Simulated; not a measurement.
Method: DFT PBE, scalar-relativistic, plane waves, PAW. All cells share a 420 eV cutoff and Γ-centred k meshes spaced at most about 0.3 Å⁻¹ (about 0.25 or finer for metals, 2π included). No spin polarisation.

All energies are static (0 K, no zero-point motion).

Two relaxed structures of Ag3SnSe:

A.

```yaml
crystal:
  lattice:
    - [5.60367, 0.00000, 0.00000]
    - [-2.80184, 4.85292, 0.00000]
    - [0.00000, 0.00000, 5.77122]
  atoms:
    - { symbol: Ag, position: [0.50000, 0.00000, 0.50000] }
    - { symbol: Ag, position: [0.00000, 0.50000, 0.50000] }
    - { symbol: Ag, position: [0.50000, 0.50000, 0.50000] }
    - { symbol: Sn, position: [0.00000, 0.00000, 0.00000] }
    - { symbol: Se, position: [0.00000, 0.00000, 0.50000] }
```

B.

```yaml
crystal:
  lattice:
    - [4.05163, 0.00000, 0.00000]
    - [0.00000, 4.05163, 0.00000]
    - [0.00000, 0.00000, 6.99720]
  atoms:
    - { symbol: Ag, position: [0.00000, 0.50000, 0.93935] }
    - { symbol: Ag, position: [0.50000, 0.00000, 0.93935] }
    - { symbol: Ag, position: [0.00000, 0.00000, 0.62249] }
    - { symbol: Sn, position: [0.00000, 0.00000, 0.22959] }
    - { symbol: Se, position: [0.50000, 0.50000, 0.62923] }
```

Task: Which form is favoured at zero pressure, and by what margin per atom?

Result: B is lower, by 0.38 eV/atom. A has space group P6/mmm (No. 191), 31.4 Å³/atom and no gap on its mesh; B has space group P4mm (No. 99), 23.0 Å³/atom and no gap. Counting Ag or Sn atoms around Se (for each partner element, those within 1.25 times its shortest distance or 1.15 times the sum of covalent radii, where it is the nearest in units of that sum or under 1.3), A and B both have Se 8. The denser one is the lower, and pressure would at first widen the difference. Even the lower one lies +0.08 eV/atom against the reference forms of the elements (uncorrected), so neither is stable at this level. Both come from invented guesses.

A magnetic state wasn't ruled out in cells without spin, among them P6/mmm, P4mm. Cells relaxed within their symmetry can be saddle points.
